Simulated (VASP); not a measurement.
# Be, RPA pressure from two volumes: which settings are enough?

Be, P6_3/mmc (no. 194), 2 atoms in the cell. PBE, RPA total energies; PAW potentials Be_GW (PBE set). VASP 6.6.1.

Wanted: pressure from correlation alone within 0.3 GPa.

Long-wave limit: left out; k mesh of the exchange step: 8 × 8 × 4; Volumes (share of the given one): 0.97, 1.03.

## k mesh of the correlation step

| k mesh of the correlation step | Pressure from correlation alone (GPa) |
|---|---|
| 2x2x1 | -0.09 |
| 3x3x2 | -4.43 |
| 4x4x2 | -2.78 |
| 6x6x3 | -3.71 |
| 8x8x4 | -3.76 |
| 10x10x6 (reference) | -3.79 |

## Question

The rows run from the loosest to the tightest. For each series: choose the loosest value from which every tighter one stays within the tolerance.

## Answer

- k mesh of the correlation step: 6x6x3

## The input

INCAR.step1:
```
ALGO = Normal ; EDIFF = 1E-8
ENCUT = 250 ; GGA = PE
ISMEAR = 0 ; KPAR = 4
LASPH = True ; LCHARG = False
LREAL = False ; LWAVE = True
PREC = Accurate ; SIGMA = 0.1
```

INCAR.step2:
```
AEXX = 1.0 ; AGGAC = 0.0
ALDAC = 0.0 ; ALGO = Eigenval
EDIFF = 1E-8 ; ENCUT = 250
GGA = PE ; ISMEAR = 0
KPAR = 4 ; LASPH = True
LCHARG = False ; LHFCALC = True
LREAL = False ; LWAVE = False
NELM = 1 ; PREC = Accurate
PRECFOCK = Fast ; SIGMA = 0.1
```

INCAR.step3:
```
ALGO = ACFDT ; EDIFF = 1E-8
ENCUT = 250 ; GGA = PE
ISMEAR = 0 ; LASPH = True
LCHARG = False ; LREAL = False
LWAVE = False ; NOMEGA = 16
PREC = Accurate ; PRECFOCK = Fast
SIGMA = 0.1
```

KPOINTS.step1:
```
k-points
0
Gamma
  8 8 4
```

KPOINTS.step3:
```
Automatic mesh
0
Gamma
  6 6 3
  0 0 0
```

POSCAR.step1:
```
Be
1.0
    2.2622145833      0.0000000000      0.0000000000
   -1.1311072916      1.9591352980      0.0000000000
    0.0000000000      0.0000000000      3.5479934842
Be
2
Direct
    0.6666666667      0.3333333333      0.7500000000
    0.3333333333      0.6666666667      0.2500000000
```

POSCAR.step4:
```
Be
1.0
    2.3079282043      0.0000000000      0.0000000000
   -1.1539641021      1.9987244551      0.0000000000
    0.0000000000      0.0000000000      3.6196894368
Be
2
Direct
    0.6666666667      0.3333333333      0.7500000000
    0.3333333333      0.6666666667      0.2500000000
```

Commands (each step's output is kept before the next begins):
```
cat potpaw_PBE.64/Be_GW/POTCAR > POTCAR
cp INCAR.step1 INCAR
cp KPOINTS.step1 KPOINTS
cp POSCAR.step1 POSCAR
mpirun -np 4 vasp_std > vasp.out
cp INCAR.step2 INCAR
mpirun -np 4 vasp_std > vasp.out
rm WAVECAR CHG
cp INCAR.step3 INCAR
cp KPOINTS.step3 KPOINTS
mpirun -np 4 vasp_std > vasp.out
rm WAVECAR CHG
cp INCAR.step1 INCAR
cp KPOINTS.step1 KPOINTS
cp POSCAR.step4 POSCAR
mpirun -np 4 vasp_std > vasp.out
cp INCAR.step2 INCAR
mpirun -np 4 vasp_std > vasp.out
rm WAVECAR CHG
cp INCAR.step3 INCAR
cp KPOINTS.step3 KPOINTS
mpirun -np 4 vasp_std > vasp.out
```

The chosen input took VASP 6.6.1 57 s on 4 cores (Intel Xeon Platinum 8259CL @ 2.50GHz (Skylake/Cascade Lake)), a shared host.
